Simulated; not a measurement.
This is a single-point calculation with a PAW code on LaN (zincblende); the level of theory is HSE06. The cell was relaxed with r2SCAN and then strained (epitaxial -1.05 % in the plane normal to [111], free normal strain +1.11 %), with the atoms relaxed again with r2SCAN; k points keep the names of the unstrained zone.

```yaml
crystal:
  lattice:
    - [0.0403059697, 2.8132653941, 2.8132653941]
    - [2.8132653941, 0.0403059697, 2.8132653941]
    - [2.8132653941, 2.8132653941, 0.0403059697]
  atoms:
    - { symbol: La, position: [0.0009593473, 0.0009593473, 0.0009593473] }
    - { symbol: "N", position: [0.2490406527, 0.2490406527, 0.2490406527] }
kpoints:
  mp_grid: { grid: [6, 6, 6] }
  band_path:
    path:
      - [0.0, 0.0, 0.0]
      - [-0.5, -0.5, 0.0]
      - [-0.375, -0.375, 0.25]
      - [-0.375, 0.0, 0.375]
      - [0.0, 0.0, 0.5]
      - [-0.5, -0.25, 0.25]
      - [0.0, 0.5, 0.5]
    npoints: 1
hamiltonian:
  xc: hse06
scf:
  occupations: { method: fixed }
  n_extra_bands: 4
output:
  forces: true
  stress: true
  eigenvalues: true
```

The output follows, shortened, with numbered blanks.
```
scf.n_extra_bands = 4 over 8 filled bands (N_el = 16.0): the run solves 12 bands
Pseudopotential: La, paw, valence charge 11, recommended cutoff 420 eV (normal)
Pseudopotential: N, paw, valence charge 5, recommended cutoff 420 eV (normal)
Functional definition: HSE06
Crystal: 2 atoms, lattice volume = 43.574 Å³
Basis set: ecut = 420 eV, 875 PW (Γ)
[1]
Exchange kernel: α = 0.2500, screened, ω = 0.2079 Å⁻¹, Wigner–Seitz truncation, v(0) = 1046.5726 eV·Å³, q-mesh 6×6×6
hybrid outer 1: dexx = +1.488e-2 eV, tail = 3.94e-5 eV
hybrid outer 2: dexx = +1.023e-6 eV, tail = 1.35e-8 eV, Δε = 4.95e-3 eV, ΔF = 1.83e-4 eV/Å
Free energy (F): -6640.927816 eV
[2]
--- Per-component energies (eV) ---
  E_band       = -52.393313
  E_kinetic    = 323.455974
  E_local      = -572.841384
  E_nonlocal   = 138.829216
  E_hartree    = 194.056433
  E_xc         = -162.319791
  E_vxc        = -180.876525
  E_exx        = -35.276950
  E_paw        = -5550.146517
  E_vpaw       = -78.519008
  E_ewald      = -976.492678
  E_core_change = -0.192209
--- Forces (eV/Å), atoms counted from 1 ---
[3]
--- Stress (GPa, compression-positive) ---
        0.263221      -0.505451      -0.505451
       -0.505451       0.263221      -0.505451
       -0.505451      -0.505451       0.263221
  P = ⅓ Tr σ = 0.2632 GPa (2.632 kbar)
--- Band table (eV; the first three rows and the last of 32) ---
[4]
```

The rows of the band table are 0: (0, 0, 0) = Γ, 1: (0, 0, 1/6), 2: (0, 0, 1/3), 31: (-1/2, -1/2, -1/2) = L.

Q: What stood in the gaps? They hold the forces, the Fermi energy and the band table, the symmetry found.

A:
```
[1]
Symmetry: 6 space group operations
Space group: R3m (ITA 160)
[2]
Fermi energy:    8.824464 eV
[3]
  atom   1  La    -0.00988    -0.00988    -0.00988
  atom   2  N       0.00987      0.00987      0.00987
[4]
  k-point 0: bands = […, -6.4409, -6.4409, -4.1763, 6.5334, 6.6339, 6.6339, 10.9995, 14.8821, 14.8821, 14.9234]
  k-point 1: bands = […, -6.5122, -6.4970, -3.5702, 6.6581, 6.7620, 6.8274, 11.8983, 14.1080, 14.2099, 14.8087]
  k-point 2: bands = […, -6.6097, -6.6055, -2.9587, 7.0955, 7.1559, 7.4191, 12.7647, 14.0202, 14.2108, 14.8056]
  k-point 31: bands = […, -6.6247, -6.6247, -2.7164, 7.2893, 7.2893, 8.0252, 12.7030, 14.5048, 14.5050, 14.5050]
```
The trailing digits, and the zero of the energies, depend on the potentials and thresholds.

HSE06 gives an indirect gap of 2.18 eV, from X to Γ; the least direct gap is 3.21 eV at X. Edges are sought over the mesh and the listed points. The mean pressure at these positions is +0.3 GPa, compression counted positive. (The program warns that its thresholds are loose for a hybrid's stress.)

Run as `dft run input.yaml --threads 4 --pin off --max-ram 3686MiB --backend cpu --events-out ev --progress --plain --runs-dir out`. It took 52 s on 4 threads of Arm Neoverse V1 (shared host); peak host memory 1.4 GiB.

No spin polarisation. The prototype was imposed, so other structures may be more stable.

The runs are scalar-relativistic, without spin-orbit coupling.

The meshes of the hybrids are coarse, so their gaps aren't converged to the digits shown.
